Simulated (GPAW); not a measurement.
Crystal: AlO.

```
Al O
1.0
     2.76919    0.00000    0.00000
     0.00000    2.76919    0.00000
     0.00000    0.00000    2.76919
Al O
1 1
Direct
  0.50000 0.50000 0.50000
  0.00000 0.00000 0.00000
```

The cell was built by a generator and needn't be a form met in nature.

* Program: GPAW 26.7.0
* Task: relaxation of cell and atoms
* Functional: LDA
* Potentials or basis: the program's PAW data sets (release 1.2.1) made for this functional
* Cutoff: 800 eV
* Basis: pw
* k mesh: 8 × 8 × 8
* Occupations: fermi-dirac, width 0.05 eV
* Spin: no spin polarisation

At the start: pressure -8.2 GPa; volume 10.62 Å³/atom.

Problem. Where does the relaxation end?

Solution. Over 4 steps the energy falls by 16.7 meV/atom and the volume is 9.99 Å³/atom (-5.9 %); space group Pm-3m (No. 221, to 0.05 Å).

Step by step:
```csv
step,energy change (eV),largest force (eV/Å),pressure (GPa),volume (Å³)
1,0.0000,0.0000,-8.22,21.24
2,-0.0114,0.0000,-6.81,20.99
3,-0.0333,0.0000,0.47,19.91
4,-0.0334,0.0000,-0.02,19.98
```

Final structure:
```
Al O
1.0
     2.71335    0.00000    0.00000
     0.00000    2.71335    0.00000
     0.00000    0.00000    2.71335
Al O
1 1
Direct
  0.50000 0.50000 0.50000
  0.00000 0.00000 0.00000
```

Caveat: the real-space grid changes only in steps as the cell moves; an odd number of electrons without spin polarisation forces a metal; a magnetic or distorted state may lie lower.

Run time: the LDA cell relaxation behind this (2 atoms in its input) needed 24 s of wall time on one thread of Arm Neoverse V2. The host was shared with other jobs.
